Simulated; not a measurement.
The calculation used an electronic-structure code, DFT PBE, scalar-relativistic, plane waves, PAW. All cells share a 420 eV cutoff and Γ-centred k meshes spaced at most about 0.3 Å⁻¹ (about 0.25 or finer for metals, 2π included). No spin polarisation.

These are static total energies at zero pressure.

Question: Order these relaxed structures of Sn4Ge3Te by energy, lowest first, with the energy over the lowest of them.
A.

```xyz
8
Lattice="4.2073 0.0000 0.0000 0.0000 4.2073 0.0000 0.0000 0.0000 11.9434" Properties=species:S:1:pos:R:3 pbc="T T T"
Sn    2.1036    2.1036    0.0000
Sn    0.0000    0.0000    8.7824
Sn    0.0000    0.0000    3.1610
Sn    2.1036    2.1036    5.9717
Ge    2.1036    2.1036    8.9746
Ge    2.1036    2.1036    2.9688
Ge    0.0000    0.0000    5.9717
Te    0.0000    0.0000    0.0000
```

B.

```xyz
8
Lattice="4.2505 -5.9309 0.0000 4.2505 5.9309 0.0000 0.0000 0.0000 4.1454" Properties=species:S:1:pos:R:3 pbc="T T T"
Sn    4.2505    3.0778    0.0000
Sn    6.5625    0.0000    2.0727
Sn    1.9386    0.0000    2.0727
Sn    4.2505   -3.0778    0.0000
Ge    2.1253    2.9654    2.0727
Ge    2.1253   -2.9654    2.0727
Ge    0.0000    0.0000    0.0000
Te    4.2505    0.0000    0.0000
```

Answer: B (0 meV/atom), A (15 meV/atom). Forms: B Cmmm; A P4/mmm. Counting Ge or Te atoms around Sn (for each partner element, those within 1.25 times its shortest distance or 1.15 times the sum of covalent radii, where it is the nearest in units of that sum or under 1.3): B has Sn 6; A has Sn 6. Both come from invented guesses. Even the lowest of the cells shown lies +0.09 eV/atom against the elements.

The k mesh leaves some 4 meV/atom of noise in the energy of each metallic cell. Spin–orbit coupling, which can matter for Te, is left out. Cells relaxed within their symmetry can be saddle points. Some types were kept out of the candidates beforehand, so the set may lack a known form.
